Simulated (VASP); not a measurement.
A run of VASP 6.6.1 is set up as follows.

INCAR

```
SYSTEM = CuF2
  PREC = Accurate
  ENCUT = 520
  EDIFF = 1E-6
  ISMEAR = 0
  SIGMA = 0.05
  LREAL = .False.
  LASPH = .True.
  NELM = 100
  ALGO = Normal
  ISIF = 2
  LWAVE = .False.
  LCHARG = .False.
  LNONCOLLINEAR = .True.
  MAGMOM = 0.021 0.29 -0.176 0 0 0 0 0 0
  LORBIT = 11
  LMAXMIX = 4
  LDAU = .True.
  LDAUTYPE = 2
  LDAUL = 2 -1
  LDAUU = 8 0
  LDAUJ = 0 0
  LDAUPRINT = 1
  GGA = PS
  NBANDS = 38
```

Contents of KPOINTS:

```
Automatic mesh
0
Gamma
  7 7 5
  0 0 0
```

POSCAR

```
CuF2
1.0
    2.5939458400     -1.5901404000      0.0000000000
    2.5939458400      1.5901404000      0.0000000000
   -0.0025537700      0.0000000000      3.6580075800
Cu F
1 2
Direct
    0.0000000000      0.0000000000      0.0000000000
    0.6879000000      0.6879000000      0.2889000000
    0.3121000000      0.3121000000      0.7111000000
```

Potentials or basis: VASP PAW PBE potentials, release 64 (Cu, F).

Command:

```sh
$ cat potpaw_PBE.64/Cu/POTCAR potpaw_PBE.64/F/POTCAR > POTCAR
$ mpirun -np 1 vasp_ncl > vasp.out
```

**Question.** What does it give for the largest force?

**Answer.** 2.105 eV/Å.

**Question.** Predict the net moment.

**Answer.** 1.00 μB per cell.

Moments on the atoms (μB; x, y, z):
```
Cu   0.05  0.74 -0.45
F    0.00  0.06 -0.03
F    0.00  0.06 -0.03
```

Caveat: the PAW data sets were made with another functional, which shifts forces and pressure a little; a cell with one magnetic atom can't hold antiferromagnetic order, which such compounds often take. The state reached can hang on the start; a lower one may exist.

Cost: the PBEsol+U single point behind this (3 atoms in its input) took 20 min (wall time) on one MPI rank of Intel Xeon Platinum 8175M (Skylake/Cascade Lake). The host was shared with other jobs, which can slow a run.
